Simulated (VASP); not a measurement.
Input of a VASP 6.6.1 run:

File INCAR:

```
PREC     = Accurate       # precision mode
ENCUT    = 520            # plane-wave cutoff, eV
EDIFF    = 1E-7           # SCF threshold, eV
ISMEAR   = 0              # smearing method
SIGMA    = 0.2            # smearing width, eV
LREAL    = False          # projectors in reciprocal space
LASPH    = True           # aspherical terms in the spheres
NELM     = 100            # most SCF steps
ALGO     = Normal         # electronic algorithm
ISIF     = 2              # what is computed and relaxed
LWAVE    = False          # write WAVECAR
LCHARG   = False          # write CHGCAR
GGA      = PE             # functional
NBANDS   = 20             # bands
```

KPOINTS

```
regular mesh
0
Gamma
  4 4 4
```

POSCAR

```
ScBi
1.0
    0.0000000000      3.3517775045      3.3517775045
    3.3517775045      0.0000000000      3.3517775045
    3.3517775045      3.3517775045      0.0000000000
Sc Bi
1 1
Direct
    0.0000000000      0.0000000000      0.0000000000
    0.2500000000      0.2500000000      0.2500000000
```

Potentials or basis: VASP PAW PBE potentials, release 64 (Sc_sv, Bi_d).

Run with:

```console
$ cat potpaw_PBE.64/Sc_sv/POTCAR potpaw_PBE.64/Bi_d/POTCAR > POTCAR
$ mpirun -np 1 vasp_std > vasp.out
```

Q: What does it give for the pressure?

A: 0.6 GPa.

Q: Predict the band gap on the k mesh.

A: 1.35 eV, direct.

Caveat: spin-orbit coupling is left out, which as a rule narrows the gap of such compounds by several tenths of an eV. A k mesh can miss the band edges.

Time and hardware: the PBE single point behind this (2 atoms in its input) needed 8.3 s of wall time on one MPI rank of Intel Xeon 6975P-C (Granite Rapids). The host was shared with other jobs, which can slow a run.
